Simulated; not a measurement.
## CoCl$_{2}$: reading a single point

```
Co Cl
1.0
     0.01440   -1.87812    3.04686
     1.02734   -1.57229   -3.04686
     5.20769    1.57229    3.04686
Co Cl
1 2
Direct
  0.00000 0.00000 0.00000
  0.75000 0.25000 0.75000
  0.25000 0.75000 0.25000
```

Level: HSE06, collinear spin; 420 eV; 6×6×3 Γ-centred mesh; fermi-dirac occupations (width 0.1 eV); the program, fixed geometry.

Magnetic state (reached from a saved solution, and it need not be the lowest): Co1 up.

Task: How is the charge shared?

Result: Bader charges in e: Co +1.29, Cl -0.64. In the mean Co gives up most and Cl takes most.

Task: What is the character of the valence top and the conduction bottom?

Result: Within 0.7 eV of the edges, the states project mainly on Cl p (69 %) and Co d (30 %) below the gap and on Co d (94 %) above it.

Task: What is the band gap?

Result: The gap on the k mesh is 4.10 eV; the mesh may miss the band edges, so the true gap of this level can be smaller.

Task: Describe some of the short contacts.

Result: Co–Cl at 2.53 Å: least valence density 0.29 e/Å³ and ELF 0.16 there. Both are smooth PAW fields, read partly inside the augmentation spheres.

Task: What does the stress say?

Result: The pressure is -4.2 GPa (compression positive), so with the atoms held at these fractions the cell would first shrink; the forces are large, so a full relaxation may end otherwise. The principal stresses -6.0, -3.4, -3.0 GPa differ, so its shape would change too.

Origin: a known structure type with other elements, at an estimated volume, so it need not be a known compound. Caveats: an odd or shifted mesh can miss the band edges, so this level's true gap may be smaller; gaps of Fe, Co and Ni magnets come out low on these datasets; the exchange threshold is loose for a stress; the SCF threshold is loose for a stress.

Cost: the run behind this (3 atoms in its input) took 88 s (wall time) on 2 threads (processor not recorded). The program was a development build.
